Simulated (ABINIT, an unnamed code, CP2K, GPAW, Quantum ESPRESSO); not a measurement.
## One calculation of CuO, 6 ways

```
Cu O
1.0
     3.17953    0.00000    0.00000
    -1.58977    2.75356    0.00000
     0.00000    0.00000    4.43149
Cu O
2 2
Direct
  0.00000 0.00000 0.00000
  0.00000 0.00000 0.50000
  0.33333 0.66667 0.25000
  0.66667 0.33333 0.75000
```

Measurements of this composition are mostly on another form, of space group No. 15.

Alike in all runs: task single point; functional PBE; k mesh 10 × 10 × 6; occupations fermi-dirac, width 0.05 eV; no spin polarisation; no spin-orbit coupling. Pressure is positive in compression and, in plane waves, holds the error of the finite cutoff, which the unnamed code's Pulay term estimates and takes out.

```tsv
program and potentials	plane-wave cutoff (eV)	notes	pressure (GPa)
CP2K, POTENTIAL_UZH Cu GTH-PBE-q11, O GTH-PBE-q6; TZVP-MOLOPT-PBE-GTH basis	-	atomic basis; 8.5 valence electrons an atom on average	9.15
unnamed code, all-electron LAPW, scalar-relativistic	-	-	6.19
Quantum ESPRESSO, SSSP 1.3 efficiency PBE	748	8.5 valence electrons an atom on average	5.91
GPAW, GPAW PAW data sets (gpaw-data 1.2.1)	800	8.5 valence electrons an atom on average	7.55
ABINIT, JTH PAW PBE v2.0	707	12.5 valence electrons an atom on average	5.97
unnamed code, unnamed-code PAW (earlier soft set)	420	12.5 valence electrons an atom on average; Pulay term of +0.46 GPa included	6.12
```

The pressure spans 5.91 (Quantum ESPRESSO, SSSP 1.3 efficiency PBE) to 9.15 GPa (CP2K, POTENTIAL_UZH Cu GTH-PBE-q11, O GTH-PBE-q6; TZVP-MOLOPT-PBE-GTH basis), with all-electron results at 6.19. Rows in atomic bases carry the error of their basis and grid, which can be large.

The functional is the same throughout but for its coding, so the spread measures potentials, basis and numerics; runs on potential files found faulty are left out.

Every run puts this cell under compression, so it is smaller than the PBE equilibrium volume for the imposed structure and electronic state. Quantum ESPRESSO, ABINIT and the unnamed-code PAW set lie close to the all-electron 6.19 GPa, while GPAW (7.55) and CP2K (9.15) lie above it. Both outliers keep the Cu 3s and 3p shells in the core, and these overlap the compact 3d shell in space, so a frozen core could contribute to their offsets. It can't be the whole explanation, because Quantum ESPRESSO has the same valence count and gives 5.91. The construction of the individual potentials probably matters as well, and for CP2K the basis can't be separated from it.

Chemically, octahedral Cu(II) is d9, with a hole in the antibonding eg-derived states. This favours a Jahn–Teller distortion towards the four short Cu–O bonds of ordinary CuO, which the NiAs-type arrangement used here suppresses. Agreement on the pressure therefore supports the numerical consistency of most of the potentials, but not the stability of this polymorph.

Wall time of the runs with 4 atoms in the input: PBE single point in the unnamed code (2 runs), 2.6 to 57 s each on 1 to 2 threads. The times give a sense of scale. The hosts were shared, so the times are rough. The unnamed code was a development build. The version of Quantum ESPRESSO was 7.5.
